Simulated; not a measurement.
**Property card of a FeBrCl sheet**

The structure comes from a generated guess, relaxed at this level; another structure or a mixture of phases may lie lower.

Computed with DFT PBE, scalar-relativistic, plane waves, PAW. Settings: cutoff 420 eV, Γ-centred mesh 12×12×1 on the computed 3-atom cell, Gaussian smearing of 0.10 eV; collinear spin from starting moments 3.8 0.2 0.2 μB.

Only a and b repeat, and vacuum parts the sheet from its images along c.

```yaml
crystal:
  periodic: [true, true, false]
  lattice:
    - [3.63827, 0.00000, 0.00000]
    - [-1.81914, 3.15084, 0.00000]
    - [0.00000, 0.00000, 29.99358]
  atoms:
    - { symbol: Fe, position: [0.00000, 0.00000, 0.29651] }
    - { symbol: Br, position: [0.33333, 0.66667, 0.34810] }
    - { symbol: Cl, position: [0.66667, 0.33333, 0.25199] }
```

Formation energies are uncorrected and refer to the elements' standard structures at the same level (Cl₂ as a molecule). The references include crystalline Br.

```
Layer group                                       : p3m1 (No. 69)
In-plane cell                                     : a = 3.638 Å, b = 3.638 Å, γ = 120.0°
Area per atom                                     : 3.82 Å²
Thickness between the outermost nuclei            : 2.88 Å
Formation energy                                  : −0.58 eV/atom
Band gap over mesh and path                       : none (metal or semimetal)
Net moment per atom                               : 1.33 μB
Moment by site                                    : Fe 3.5; Br 0.2; Cl 0.1 μB
Density of states at the Fermi level              : 2.5 states/eV per cell
Löwdin character within 0.5 eV of the Fermi level : Fe 3d 93 %
Bader charges (e)                                 : Fe1 1.15, Br2 -0.53, Cl3 -0.62
```

The last run used collinear spin, a 12×12×1 mesh for its 3-atom cell and Gaussian smearing of 0.10 eV. In such compounds of Fe a zero gap at this level may well be an artefact, since no Hubbard U is applied. The reference form of Br is held partly by dispersion forces, which this level lacks. Another magnetic order may lie lower. Site moments count only spheres around the atoms; the net moment includes the space between them.

One of the runs behind this (3 atoms in its input, 3 SCF iterations), took 3.8 min (wall time) on one thread of Intel Xeon at 2.5 GHz (Skylake/Cascade Lake), with a peak memory of 0.72 GiB. The command was `dft run input.yaml --threads 1 --pin off --max-ram 2560MiB --backend cpu --events-out ev --progress --plain --runs-dir out`. The host was shared, so the time is rough. The program was a development build.
